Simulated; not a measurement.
# TePt (F-43m): further runs

The runs below take TePt through single point, relaxation of cell and atoms, with HF.

Program: an electronic-structure code. These are calculated values, not measurements. Logs are shortened: lines on timing, memory, paths and dates and some standing lists are left out, and cuts for length are marked.

## Step 1: The structure

The structure is cubic, space group F-43m (No. 216). The conventional cell has a = 6.490 Å, b = 6.490 Å, c = 6.490 Å, α = 90.00°, β = 90.00°, γ = 90.00°. Around Pt (site symmetry -43m) lie 4 Te at 2.81 Å. Around Te (site symmetry -43m) lie 4 Pt at 2.81 Å.

Measurements of this composition are mostly on another form, of space group No. 166.

## Step 2: Single point, HF

input reads:

```
crystal:
  lattice:
    - [0.0, 3.24504255, 3.24504255]
    - [3.24504255, 0.0, 3.24504255]
    - [3.24504255, 3.24504255, 0.0]
  atoms:
    - { symbol: Pt, position: [0.0, 0.0, 0.0] }
    - { symbol: Te, position: [0.25, 0.25, 0.25] }
hamiltonian:
  xc: hf
  pseudopotentials: { kind: paw }
kpoints:
  mp_grid: { grid: [4, 4, 4] }
scf:
  occupations: { method: fermi_dirac, width: 0.05 }
output:
  forces: true
  stress: true
  eigenvalues: true
  write_density: true
  write_potential: true
  elf: true
  volumetric_format: npy
```

Potentials or basis: built-in PAW.

The log of the run:

```text
Warning: output.stress: scf.convergence.dr2_threshold = 1e-7 eV (the SCF's general default) is looser than the 2e-10 eV advised for a printed stress (1e-10 eV for each atom of the cell: 2). What an SCF threshold leaves in a stress goes as its square root, and in the free energy as the threshold itself, and one threshold admits the most on a small cell: of the crystals measured, under no hybrid functional and no lock of the moments, on runs that ended without the residual-converged pass, on stresses that held no estimate of that error, the worst erred by over 100 MPa in a component at 1e-7 eV an atom and by under 5 at 1e-10. Set scf.convergence.dr2_threshold to 2e-10 eV or tighter. The threshold is an SCF's pass mark: one that does not reach it within its budget of iterations ends unconverged, or closes short of it on a stop that the run arms, and scf.convergence.dr2_threshold's page says what that costs each kind of run
Warning: output.stress: scf.exx.energy_threshold = 1e-6 eV is looser than the 2e-8 eV advised for a stress under a hybrid functional (1e-8 eV for each atom of the cell: 2). Every SCF of the exchange loop can meet its threshold on dr2 while the loop round them stops early: no threshold on dr2 bounds what that leaves in the stress. Set scf.exx.energy_threshold to 2e-8 eV or tighter. The threshold is the loop's pass mark: a loop that does not reach it within its budget of cycles ends unconverged, and scf.exx.energy_threshold's page has the law
GPUs: using 1 of 1 available (devices: 1).
Engine: dft, x86_64-unknown-linux-gnu
Pseudopotentials: kind: paw
Pseudopotential: Pt, paw, valence charge 18, recommended cutoff 420 eV (normal), Pt.paw
Pseudopotential: Te, paw, valence charge 16, recommended cutoff 420 eV (normal), Te.paw
Functional definition: HF
  exchange = exact_x
  correlation = 0
device memory: the entry about to start is reckoned to put 0.8 GiB on a device that reports 30.7 GiB free (of which the cap on the GPU budget leaves the run 18.0 GiB)
GPU FFT provider: cuFFT
GPU libraries: cuBLAS 13.8.2, cuFFT 12.4.0, cuSOLVER 12.3.4
Crystal: 2 atoms, lattice volume = 68.343 Å³
Basis set: ecut = 420 eV, 1363 PW (Γ)
Bands: 21, of which v1, the nominal top of the filled ones, is band 17 counted from 1 (16 counted from 0)
Symmetry: 24 space group operations
Space group: F-43m (ITA 216), of the structure as read, at distance tolerance 4.1e-5 Å
k-points: 8 of 64 (time reversal used)
Non-local potential: Pt, projectors of the file, l = 0: 3, l = 1: 2, l = 2: 2, l = 3: 1
Non-local potential: Te, projectors of the file, l = 0: 2, l = 1: 2, l = 2: 2, l = 3: 2
PAW form: soft (Blöchl's): semilocal exchange-correlation on the pseudo side does not see the compensation charge
PAW frozen core: Pt, regenerated for the run's functional, and the local potential with it (the file was generated under x = pbe(κ = 0.804, μ = 0.2195149727645171), c = pbe(β = 0.06672455060314922))
PAW frozen core: Te, regenerated for the run's functional, and the local potential with it (the file was generated under x = pbe(κ = 0.804, μ = 0.2195149727645171), c = pbe(β = 0.06672455060314922))
PAW one-centre angular grid: Pt, 590 points (default); XC on 64 Gauss nodes
PAW one-centre angular grid: Te, 590 points (default); XC on 64 Gauss nodes
Initial density: superposition of atomic densities (neutral atoms: chi_scale 0, normalization atom), corrected by the library's trained network
Initial wavefunctions: pseudopotential atomic-orbital guess
GPU buffer pool allocated for 32768 grid points (all kernels)
GPU transforms: local potential and band sums: pruned to the plane-wave sphere, on 30×32×32
Functional: x = pbe(κ = 0.804, μ = 0.2195149727645171), c = none, warm-up for x = 0 pbe(κ = 0.804, μ = 0.2195149727645171) + 1 exact, c = none
SCF iter   1: F=—  HF=-19296.528610 eV  |F-HF|=—  |Δ(HF+E_count)|=         —  Δρ=2.16e-2  dr2=4.26e-1  ethr=1.77e-3  ⟨swp⟩=8.1  Hψ=699  notcnv=0
preconditioner: auto → none  [insulator: Δε(μ)=0.192 eV  Ē_g=7.369 eV  σ=0.050 eV  W_gap=0.51  n_scr=14 (ndim 8)  ℏωp=18.0 eV  f_vac=0.157  D(μ)=3.90/eV (n_scr^D=50)]
SCF iter   2: F=—  HF=-19296.588148 eV  |F-HF|=—  |Δ(HF+E_count)|=   5.95e-2  Δρ=2.38e-2  dr2=7.69e-1  ethr=1.25e-3  ⟨swp⟩=3.9  Hψ=461  notcnv=0
iter 3 solved again at ethr=1.04e-4 eV; its pass at ethr=1.25e-3 eV (dr2=3.52e-2 eV) is discarded
SCF iter   3: F=—  HF=-19296.445637 eV  |F-HF|=—  |Δ(HF+E_count)|=   1.43e-1  Δρ=4.84e-3  dr2=3.50e-2  ethr=1.04e-4  ⟨swp⟩=2.2  Hψ=716  notcnv=0
SCF iter   4: F=—  HF=-19296.439071 eV  |F-HF|=—  |Δ(HF+E_count)|=   6.57e-3  Δρ=6.85e-4  dr2=2.79e-4  ethr=1.03e-4  ⟨swp⟩=3.1  Hψ=405  notcnv=0
SCF iter   5: F=—  HF=-19296.439090 eV  |F-HF|=—  |Δ(HF+E_count)|=   1.96e-5  Δρ=2.01e-4  dr2=4.05e-5  ethr=8.20e-7  ⟨swp⟩=3.0  Hψ=370  notcnv=0
SCF iter   6: F=—  HF=-19296.439088 eV  |F-HF|=—  |Δ(HF+E_count)|=   2.46e-6  Δρ=4.16e-5  dr2=2.09e-6  ethr=1.19e-7  ⟨swp⟩=3.0  Hψ=333  notcnv=0
SCF iter   7: F=—  HF=-19296.439088 eV  |F-HF|=—  |Δ(HF+E_count)|=   1.08e-7  Δρ=7.96e-6  dr2=1.75e-8  ethr=6.15e-9  ⟨swp⟩=3.2  Hψ=376  notcnv=0
SCF iter   8: F=—  HF=-19296.439088 eV  |F-HF|=—  |Δ(HF+E_count)|=   1.85e-8  Δρ=1.44e-6  dr2=2.40e-9  ethr=5.16e-11  ⟨swp⟩=3.4  Hψ=430  notcnv=0
SCF iter   9: F=-19296.439088 eV  HF=-19296.439088 eV  |F-HF|=2.18e-10  |Δ(HF+E_count)|=  2.91e-10  Δρ=4.47e-7  dr2=2.72e-10  ethr=7.05e-12  ⟨swp⟩=2.5  Hψ=310  notcnv=0
SCF 1 converged in 9 iterations: F = -19296.439088 eV  dr2 = 2.72e-10
device memory: the entry about to start is reckoned to put 1.4 GiB on a device that reports 30.7 GiB free (of which the cap on the GPU budget leaves the run 18.0 GiB)
GPU FFT provider: cuFFT
GPU libraries: cuBLAS 13.8.2, cuFFT 12.4.0, cuSOLVER 12.3.4
Initial density: handed on by an earlier stage of this run
[... 55 lines left out ...]
preconditioner: auto → none  [insulator: Δε(μ)=1.231 eV  Ē_g=14.875 eV  σ=0.050 eV  W_gap=0.54  n_scr=14 (ndim 8)  ℏωp=18.0 eV  f_vac=0.147  D(μ)=3.72/eV (n_scr^D=26)]
SCF iter   2: F=—  HF=-19307.356054 eV  |F-HF|=—  |Δ(HF+E_count)|=   7.31e-5  Δρ=5.25e-5  dr2=1.43e-4  ethr=3.76e-7  ⟨swp⟩=3.0  Hψ=384  notcnv=0
SCF iter   3: F=—  HF=-19307.356054 eV  |F-HF|=—  |Δ(HF+E_count)|=   4.27e-7  Δρ=1.09e-5  dr2=1.43e-4  ethr=1.70e-9  ⟨swp⟩=4.0  Hψ=477  notcnv=0
SCF iter   4: F=—  HF=-19307.356639 eV  |F-HF|=—  |Δ(HF+E_count)|=   5.85e-4  Δρ=2.13e-4  dr2=6.51e-5  ethr=8.02e-11  ⟨swp⟩=5.4  Hψ=790  notcnv=0
SCF iter   5: F=—  HF=-19307.356626 eV  |F-HF|=—  |Δ(HF+E_count)|=   1.34e-5  Δρ=8.23e-6  dr2=2.95e-5  ethr=8.02e-11  ⟨swp⟩=5.0  Hψ=687  notcnv=0
SCF iter   6: F=—  HF=-19307.356710 eV  |F-HF|=—  |Δ(HF+E_count)|=   8.40e-5  Δρ=1.01e-4  dr2=1.54e-5  ethr=6.13e-11  ⟨swp⟩=5.0  Hψ=757  notcnv=0
SCF iter   7: F=—  HF=-19307.356706 eV  |F-HF|=—  |Δ(HF+E_count)|=   3.07e-6  Δρ=1.71e-6  dr2=8.13e-6  ethr=6.13e-11  ⟨swp⟩=4.2  Hψ=625  notcnv=0
Mixer restart at iter 7: flushing history
SCF iter   8: F=—  HF=-19307.356729 eV  |F-HF|=—  |Δ(HF+E_count)|=   2.23e-5  Δρ=5.23e-5  dr2=4.42e-6  ethr=4.85e-12  ⟨swp⟩=5.9  Hψ=790  notcnv=0
SCF iter   9: F=-19307.356734 eV  HF=-19307.356735 eV  |F-HF|=3.51e-7  |Δ(HF+E_count)|=   5.89e-6  Δρ=2.74e-5  dr2=1.15e-6  ethr=4.85e-12  ⟨swp⟩=5.1  Hψ=744  notcnv=0
SCF 5 stopped early in 9 iterations: F = -19307.356734 eV  dr2 = 1.15e-6
hybrid outer 4: dexx = +9.848e-4 eV, tail = 5.72e-5 eV, Δε = 3.20e-2 eV (about 9.44e-3 eV left of the loop's levels)
GPU FFT provider: cuFFT
GPU libraries: cuBLAS 13.8.2, cuFFT 12.4.0, cuSOLVER 12.3.4
GPU buffer pool allocated for 32768 grid points (all kernels)
GPU transforms: local potential and band sums: pruned to the plane-wave sphere, on 30×32×32
Exchange kernel: α = 1.0000, full range, Wigner–Seitz truncation, v(0) = 9271.7043 eV·Å³, q-mesh 4×4×4, nearest image of the exchange supercell L = 18.36 Å, pair-density grid 20×20×20, without the augmentation charges, whose exchange is taken in its separable form by FFT convolution over the k-point mesh (sized by the pseudopotential files, 27×27×27 at the most), smooth part of the exact exchange by density-matrix convolution in up to 1.76 GiB of GPU memory as planned if the GPU has room (build and FFT work areas not counted)
Frozen-core exchange: fock
SCF iter   1: F=—  HF=-19307.356751 eV  |F-HF|=—  |Δ(HF+E_count)|=         —  Δρ=4.07e-5  dr2=1.77e-6  ethr=1.70e-7  ⟨swp⟩=3.5  Hψ=404  notcnv=0
preconditioner: auto → none  [insulator: Δε(μ)=1.228 eV  Ē_g=14.875 eV  σ=0.050 eV  W_gap=0.54  n_scr=14 (ndim 8)  ℏωp=18.0 eV  f_vac=0.146  D(μ)=3.72/eV (n_scr^D=26)]
SCF iter   2: F=—  HF=-19307.356751 eV  |F-HF|=—  |Δ(HF+E_count)|=   1.24e-7  Δρ=1.93e-5  dr2=1.77e-7  ethr=3.97e-9  ⟨swp⟩=3.2  Hψ=335  notcnv=0
SCF iter   3: F=—  HF=-19307.356751 eV  |F-HF|=—  |Δ(HF+E_count)|=   1.74e-7  Δρ=1.38e-5  dr2=2.49e-7  ethr=3.44e-10  ⟨swp⟩=4.0  Hψ=416  notcnv=0
SCF iter   4: F=—  HF=-19307.356751 eV  |F-HF|=—  |Δ(HF+E_count)|=   7.16e-9  Δρ=8.23e-6  dr2=8.06e-8  ethr=3.44e-10  ⟨swp⟩=3.2  Hψ=400  notcnv=0
SCF iter   5: F=-19307.356751 eV  HF=-19307.356751 eV  |F-HF|=7.63e-9  |Δ(HF+E_count)|=   9.06e-9  Δρ=2.92e-6  dr2=9.88e-9  ethr=1.75e-10  ⟨swp⟩=3.5  Hψ=345  notcnv=0
SCF 6 converged in 5 iterations: F = -19307.356751 eV  dr2 = 9.88e-9
  Residual-converged pass: ⟨swp⟩=3.0  Hψ=400  notcnv=0  max |occ|·‖R‖ = 2.1e-6 eV (tolerance 2.4e-6 eV)  dr2=9.75e-9  dr2_onsite=3.74e-10  max |Δocc| = 2.0e-23
hybrid outer 5: dexx = +1.493e-6 eV, tail = 1.36e-7 eV, Δε = 1.96e-3 eV (about 4.15e-4 eV left of the loop's levels)
GPU FFT provider: cuFFT
GPU libraries: cuBLAS 13.8.2, cuFFT 12.4.0, cuSOLVER 12.3.4
GPU buffer pool allocated for 32768 grid points (all kernels)
GPU transforms: local potential and band sums: pruned to the plane-wave sphere, on 30×32×32
Exchange kernel: α = 1.0000, full range, Wigner–Seitz truncation, v(0) = 9271.7043 eV·Å³, q-mesh 4×4×4, nearest image of the exchange supercell L = 18.36 Å, pair-density grid 20×20×20, without the augmentation charges, whose exchange is taken in its separable form by FFT convolution over the k-point mesh (sized by the pseudopotential files, 27×27×27 at the most), smooth part of the exact exchange by density-matrix convolution in up to 1.76 GiB of GPU memory as planned if the GPU has room (build and FFT work areas not counted)
Frozen-core exchange: fock
SCF iter   1: F=—  HF=-19307.356751 eV  |F-HF|=—  |Δ(HF+E_count)|=         —  Δρ=8.75e-6  dr2=3.60e-8  ethr=2.00e-9  ⟨swp⟩=4.2  Hψ=426  notcnv=0
preconditioner: auto → none  [insulator: Δε(μ)=1.227 eV  Ē_g=14.874 eV  σ=0.050 eV  W_gap=0.54  n_scr=14 (ndim 8)  ℏωp=18.0 eV  f_vac=0.146  D(μ)=3.72/eV (n_scr^D=26)]
SCF iter   2: F=-19307.356751 eV  HF=-19307.356751 eV  |F-HF|=3.20e-9  |Δ(HF+E_count)|=   6.76e-9  Δρ=4.75e-6  dr2=6.67e-9  ethr=9.31e-11  ⟨swp⟩=3.4  Hψ=372  notcnv=0
SCF 7 converged in 2 iterations: F = -19307.356751 eV  dr2 = 6.67e-9
  Residual-converged pass: ⟨swp⟩=3.0  Hψ=340  notcnv=0  max |occ|·‖R‖ = 2.1e-6 eV (tolerance 2.4e-6 eV)  dr2=6.70e-9  dr2_onsite=3.89e-10  max |Δocc| = 3.0e-24
hybrid outer 6: dexx = +2.343e-8 eV, tail = 1.62e-8 eV, Δε = 7.39e-4 eV (about 4.64e-4 eV left of the loop's levels), ΔF = 3.47e-17 eV/Å (tail 1.36e-3)
hybrid SCF converged: 6 outer / 33 inner (+9 warm-up), last move |dexx| = 2.34e-8 eV, tail = 1.62e-8 eV
Stability not checked: this state was not tested for a lower state beside it, because the functional holds exact exchange (a hybrid, or Hartree-Fock), whose exchange loop this test does not read (fock_operator; see scf.lower_state_search)
Free energy (F): -19307.356751 eV
Frozen-core exchange: fock
Harris-Foulkes:  -19307.356751 eV  (|F-HF|=3.20e-9)
Internal energy: -19307.330889 eV  (E = F + TS)
E sigma→0 (E₀):  -19307.343820 eV
Entropy (-TS):   -0.025863 eV (-12.931 meV/atom)
Fermi energy:    7.813523 eV
--- Per-component energies (eV) ---
  E_band       = -961.733771
  E_kinetic    = 813.003972
  E_local      = -4176.376822  (includes V_loc(G=0)·N_el)
  E_nonlocal   = -116.222221
  E_hartree    = 1945.846353
  E_xc         = 0.000000
  E_vxc        = 0.000000  (∫ρ·V_xc dr)
  E_exx        = -489.966454  (= α·E_x^exact, valence–valence)
  E_paw        = -13812.843041  (= ΣΔE_a)
  E_vpaw       = -393.897940  (= ΣTr[D̂ρ^β])
  E_aug_tail   = 0.000021  (compensation charges beyond the density's cutoff)
  E_ewald      = -3462.453770
  E_core_change = -8.318925  (= ΣΔE_core)
  E_smearing   = -0.025863  (= −TS)
  E_closure    = -0.000000  (closes the sum)
  Σ components = -19307.356751   (vs F -19307.356751, Δ=-3.64e-12)
--- Forces (eV/Å), atoms counted from 1 ---
  atom   1  Pt    -0.00000000     0.00000000     0.00000000
  atom   2  Te     0.00000000     0.00000000     0.00000000
  max |Σ_I F_I| component: 5.74e-16 eV/Å
--- Stress (GPa, compression-positive) ---
      -10.765448       0.000000       0.000000
        0.000000     -10.765448      -0.000000
        0.000000      -0.000000     -10.765448
  P = ⅓ Tr σ = -10.7654 GPa (-107.654 kbar)
--- Band table (eV; the first three rows and the last of 8) ---
  k-point 0: bands = ["-107.6139", "-56.9619", "-56.9619", "-56.9619", "-41.4218", "-41.4218", "-41.4218", "-41.4097", "-41.4097", "-10.1292", "-0.0610", "-0.0610", "-0.0610", "1.2963", "1.2963", "12.3910", "12.3910", "12.3910", "12.9316", "17.7982", "17.7982"]
  k-point 1: bands = ["-107.6139", "-56.9578", "-56.9578", "-56.9578", "-41.4225", "-41.4213", "-41.4213", "-41.4095", "-41.4095", "-9.7094", "-0.1102", "0.1034", "0.1034", "1.3592", "1.3592", "6.1170", "11.2352", "11.2352", "14.4126", "18.1549", "18.6095"]
  k-point 2: bands = ["-107.6138", "-56.9573", "-56.9573", "-56.9565", "-41.4229", "-41.4212", "-41.4212", "-41.4098", "-41.4098", "-9.2785", "0.1792", "0.1792", "0.2477", "1.5862", "1.5862", "2.6276", "10.1029", "10.1029", "14.3522", "18.7027", "18.7027"]
  k-point 7: bands = ["-107.6139", "-56.9545", "-56.9534", "-56.9506", "-41.4224", "-41.4221", "-41.4207", "-41.4101", "-41.4097", "-8.9496", "-0.1199", "0.3747", "1.0221", "1.7293", "1.9986", "3.3830", "4.2441", "5.4126", "17.6777", "17.7896", "18.9543"]
```

Run time: 12 s. Hardware: 1 × NVIDIA H100 80GB HBM3 with 2 threads of AMD EPYC 7R13 (Zen 3), shared host; peak memory 1.9 GiB.

What came out:

| Quantity | Value |
| --- | --- |
| Free energy | -19307.3568 eV |
| Pressure | -10.8 GPa |
| Band gap on the k mesh | none (metal or under the smearing width) |

Levels at points of the mesh, in eV from the Fermi level:
```tsv
k point	band 13	band 14	band 15	band 16	band 17	band 18	band 19	band 20
(0.00, 0.00, 0.00)	-7.87	-6.52	-6.52	4.58	4.58	4.58	5.12	9.98
(0.00, 0.00, -0.50)	-7.57	-6.23	-6.23	-5.19	2.29	2.29	6.54	10.89
(0.00, -0.50, -0.50)	-6.69	-6.32	-5.39	-5.27	-2.38	-2.38	7.55	7.88
```

Caveat: the k mesh is coarse (spacing up to 0.42 Å⁻¹), so the values aren't converged, least of all with exact exchange; the PAW data sets come from PBE, with cores solved anew for the run's functional, which leaves a small shift of forces and pressure; the thresholds are loose for stress. Spin-orbit coupling is left out, which matters for the levels of Pt, Te.

[end of part 1 of 2]
